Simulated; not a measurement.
Lu (hcp)

The computed numbers are results of r²SCAN, scalar-relativistic (no spin polarisation) in a plane-wave PAW code at 500 eV, Γ-centred 14×14×8 mesh, 0.05 eV Gaussian smearing. The datasets are the program's generated set soft_2.

Space group P6_3/mmc (No. 194). a = 3.503 Å, b = 3.503 Å, c = 5.452 Å, α = 90.00°, β = 90.00°, γ = 120.00°
| atom | site | symmetry | x | y | z |
| --- | --- | --- | --- | --- | --- |
| Lu | 2d | -6m2 | 0.3333 | 0.6667 | 0.7500 |

Cell and atoms are those of this level's equilibrium.

The run used a cell of 2 atoms; the mesh refers to it.

* Volume: 28.97 Å³/atom
* Band gap: zero (metallic)
* Density of states at the Fermi level: 1.7 states/(eV·atom)
* f electrons (orthogonalised atomic orbitals): Lu 13.99

**The experiment.** The Crystallography Open Database holds a cell as deposited of hexagonal Lu (space group P6_3/mmc), temperature not stated (1969): a, c = 3.510, 5.567 Å, 29.70 Å³/atom.

**Against experiment.** r²SCAN gives 3.503, 5.452 Å and 28.97 Å³/atom, −2.4 % in volume (−0.8 % in length) from the database's cell. The axes miss by −0.2 %, −2.1 %. The static lattice lacks zero-point motion and thermal expansion; that covers some of the miss, perhaps all. The database's entry may also be off.

These numbers lack spin–orbit coupling.

A run of the r2SCAN single point behind this (2 atoms in its input) needed 23 s of wall time on 2 threads (processor not recorded). The program was a development build.
